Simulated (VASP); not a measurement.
TiAs under changes of volume

One of the cells (24.405 Å³/atom); the others are scaled copies at fixed shape and fractional positions:

```
CELL_PARAMETERS angstrom
0.00000 2.90065 2.90065
2.90065 0.00000 2.90065
2.90065 2.90065 0.00000
ATOMIC_POSITIONS crystal
Ti 0.00000 0.00000 0.00000
As 0.75000 0.75000 0.75000
```

The cell was built by a generator and needn't be a form met in nature.

```yaml
Program: VASP 6.6.1
Functional: PBE
Potentials_or_basis: VASP PAW PBE potentials, release 64 (Ti_sv, As)
Cutoff: 520 eV
k_mesh: 8 × 8 × 8
Occupations: fermi-dirac, width 0.05 eV
Spin: no spin polarisation
```

| volume (Å³/atom) | energy over the lowest point (meV/atom) | pressure (GPa) |
| --- | --- | --- |
| 22.491 | 22.33 | 5.4 |
| 22.970 | 9.07 | 3.5 |
| 23.448 | ? | ? |
| 24.405 | 0.00 | -1.2 |
| 24.884 | 5.63 | -2.5 |
| 25.363 | 14.92 | -3.6 |

Question: What does the run at 23.448 Å³/atom give?

Answer: Energy over the lowest point 1.27 meV/atom; pressure 1.8 GPa.

Worked out: A Birch-Murnaghan fit of order 3 (a polynomial in V^(-2/3)) to the other rows has its minimum at 23.99 Å³/atom with B0 = V·E''(V) = 74 GPa and B' = 4.0. It gives 1.28 meV/atom at 23.448 Å³/atom, against the run's 1.27, and -dE/dV = 1.8 GPa, against 1.8.

Energies are extrapolated to zero smearing.

Timing: 6 timed runs behind this (PBE equation of state; inputs of 2 atoms) took 30 to 47 s of wall time each (median 37 s), on one MPI rank of AMD EPYC 7R43 (Zen 3). Launch command: `mpirun -np 1 vasp_std > vasp.out`. The hosts were shared with other jobs.
